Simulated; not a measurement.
The elements of this relaxed trial crystal are hidden behind letters.

```
lattice vectors (Å)
   8.9517    0.0000    0.0000
   0.0000    8.9517    0.0000
   0.0000    0.0000    3.8575
fractional positions
X 0.2136 0.5000 0.0000
X 0.7864 0.5000 0.0000
X 0.5000 0.2136 0.0000
X 0.5000 0.7864 0.0000
Z 0.2325 0.5000 0.5000
Z 0.0000 0.5000 0.0000
Z 0.2988 0.2988 0.0000
Z 0.2988 0.7012 0.0000
Z 0.7675 0.5000 0.5000
Z 0.7012 0.2988 0.0000
Z 0.7012 0.7012 0.0000
Z 0.5000 0.2325 0.5000
Z 0.5000 0.0000 0.0000
Z 0.5000 0.7675 0.5000
```

The calculation used an electronic-structure code, DFT PBE, scalar-relativistic, plane waves, PAW. Settings of the last relaxation (14-atom cell): 420 eV, 4×4×10 k points, Gaussian smearing of 0.10 eV, no spin polarisation.

```
Space group                                : P4/mmm (No. 123)
Conventional cell                          : a = 8.952 Å, c = 3.858 Å
Volume per atom                            : 22.08 Å³
Density                                    : 3.48 g/cm³
Formation energy                           : −0.97 eV/atom
Gap on the 4×4×10 mesh of the 14-atom cell : 0 eV (the bands overlap slightly)
```

Energies are uncorrected and count from the elements' standard states at the same level.

Q: X is a p-block element of period 5 and Z is a p-block element of period 2. Which elements are they?

A: X = Sb, Z = O, so the formula is Sb2O5. Density times volume gives a mean mass of 3.48 × 22.08/1.6605 = 46.3 u per atom, and this set has 46.2 u. Around Sb lie 5 O at 1.91–1.96 Å; O on a site of symmetry m2m is surrounded by 2 Sb at 1.94 Å; O on a site of symmetry mmm is surrounded by 2 Sb at 1.91 Å; 1 more site not described. Other sets within the hints have nearly the same mass, so mass alone doesn't settle it; this one was computed.

These runs have no spin–orbit coupling, which can matter for Sb. The zero gap may come from the functional, which often closes small gaps. Symmetry constrained the relaxation, so the result can be a saddle point. Another cell of Sb2O5 relaxed alike, in P-62m, lies 25 meV/atom lower, so this cell isn't the stable form at this level.

Wall time of the runs, where recorded: PBE single point (14 atoms), 19 s; PBE cell relaxation (3 runs, 7 to 14 atoms), 63 s to 4.7 min each. They ran on one thread of Arm Neoverse V1. Launch command: `dft run input.yaml --threads 1 --pin off --max-ram 2560MiB --backend cpu --events-out ev --progress --plain --runs-dir out`. The times give a sense of scale, and aren't a controlled comparison. The hosts were shared with other jobs. The program was a development build.
